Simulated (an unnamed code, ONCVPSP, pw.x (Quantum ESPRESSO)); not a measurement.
# W: does the ONCV potential hold in the solid?

tungsten (W), optimised norm-conserving Vanderbilt (ONCV), made with ONCVPSP 4.0.1.1 (patched build) (PBE, scalar-relativistic). Core [Kr] 4d10 4f14, reference 5s2 5p6 5d4 6s1.5 6p0.5. Waves: 5s+6s: rc 1.60 bohr, ncon 4, nbas 7, qcut 8.6 1/bohr, 2 projectors; 5p+6p: rc 2.30 bohr, ncon 4, nbas 8, qcut 6.4 1/bohr, 2 projectors; 5d: rc 2.30 bohr, ncon 5, nbas 10, qcut 7.3 1/bohr, 1 projector. Local part: polynomial inside 1.20 bohr (lpopt 5, dvloc0 1 Ha). Core correction: Teter function, fcfact 4, rcfact 1.7.

Atomic tests: cutoffs needed: 25 Ha and 29 Ha (the cutoffs (Ha) at which the residual kinetic energy of the hardest occupied pseudo-wave falls to 1 and 0.1 mHa per electron); ghost test: no bound ghost flagged; GHOST(+) flagged for s at 216.3 eV; largest excitation error: -25 meV (all-electron minus pseudo) for 5s2 5p6 5d4 6s0 6p0, out of 4 test configurations.

Crystal test: fcc W in pw.x 7.5, no spin, 14³ k-points, Fermi–Dirac smearing 0.01 Ry, cutoffs 70/280 Ry. The reference is all-electron LAPW (unnamed code) with the same functional, mesh and smearing; V0 and B0 come from Birch–Murnaghan fits to the pressures at five volumes. Errors are pseudo minus all-electron; Δ is the rms difference of the E(V) curves that follow from these fits, minima aligned, over ±6 % about the mean V0. Mesh and smearing are coarse, so the numbers serve the comparison and aren't converged zero-temperature values; the lattice is a test structure that the element need not adopt.

All-electron: a0 = 4.039 Å (V0 = 16.47 Å³/atom), B0 = 280.9 GPa.

Problem. How far does the potential miss the all-electron equation of state?

Solution. mean pressure error (GPa): -2.67; a0 (Å): 4.026; a0 error (%): -0.32; B0 error (%): -0.0; Δ (meV/atom): 9.7.

| V (Å³/atom) | P all-electron (GPa) | P pseudo (GPa) |
| --- | --- | --- |
| 15.654 | 15.90 | 12.66 |
| 16.066 | 7.42 | 4.50 |
| 16.478 | -0.06 | -2.69 |
| 16.890 | -6.66 | -9.03 |
| 17.302 | -12.47 | -14.65 |

Problem. At the middle volume, how do free energy and pressure move when the wave cutoff is lowered (ecutrho kept at four times it)?

Solution.

```
cutoff (Ry)  shift of F (meV/atom)  shift of P (GPa)
         32                +1840.1            -61.71
         42                 +306.0            -16.25
         56                  +12.0             -1.15
```

The run at the middle volume (104 k-points, 7 iterations) took about 8.2 s on one core of a shared host (AMD EPYC 9R45 96-Core Processor, 96 threads, 376 GiB, load 42).
